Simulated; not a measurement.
Consider a crystal of CaMnC₆N₆ in space group Fm-3m (No. 225), with Ca on 4b; Mn on 4a; C on 24e; N on 24e. The guess for CaMnC₆N₆ was made by a generator: cyanide-bridged rock-salt net of two metals, 0 guest cations a cell.

All numbers below come from DFT PBE, scalar-relativistic, plane waves, PAW. Cutoff 420 eV, Γ-centred mesh, Gaussian smearing, collinear spin.

The zero of energy is the elements' standard structures at the same level (N₂ as a molecule); no fitted shifts are applied.

Task: Predict the relaxed structure.

Result:

Space group Fm-3m (No. 225). a = 11.203 Å, b = 11.203 Å, c = 11.203 Å, α = 90.00°, β = 90.00°, γ = 90.00°
| atom | site | symmetry | x | y | z |
| --- | --- | --- | --- | --- | --- |
| Ca | 4b | m-3m | 0.5000 | 0.0000 | 0.0000 |
| Mn | 4a | m-3m | 0.0000 | 0.0000 | 0.0000 |
| C | 24e | 4m.m | 0.1763 | 0.0000 | 0.0000 |
| N | 24e | 4m.m | 0.2804 | 0.0000 | 0.0000 |

Around Ca lie 6 N at 2.46 Å; around Mn lie 6 C at 1.98 Å; C is surrounded by 1 N at 1.17 Å and 1 Mn at 1.98 Å; N has 1 C at 1.17 Å and 1 Ca at 2.46 Å. Another local minimum with the same sites may exist.

Task: And its energy and gap?

Result: The energy over the elements is +0.120 eV/atom. The gap on the 4×4×4 mesh of the 14-atom cell is 2.01 eV and the net moment per atom is 0.21 μB. The moment by site is Mn 2.3 μB. A positive value: parting into the elements would lower its energy.

The last run used collinear spin and Gaussian smearing of 0.02 eV. Kohn–Sham gaps at this level usually fall short of measured ones. The reference form of C is held partly by dispersion forces, which this level lacks. Another magnetic order may lie lower. Symmetry constrained the relaxation, so the result can be a saddle point. Site moments count only spheres around the atoms; the net moment includes the space between them.

Wall times with 14 atoms in the input, where recorded: PBE single point, 55 s; PBE cell relaxation (2 runs), 3.5 to 5.6 min each. They ran on one thread of Intel Xeon at 2.5 GHz (Skylake/Cascade Lake). Launch command: `dft run input.yaml --threads 1 --pin off --max-ram 2560MiB --backend cpu --events-out ev --progress --plain --runs-dir out`. This isn't a like-for-like benchmark. The hosts were shared with other jobs. The program was a development build.
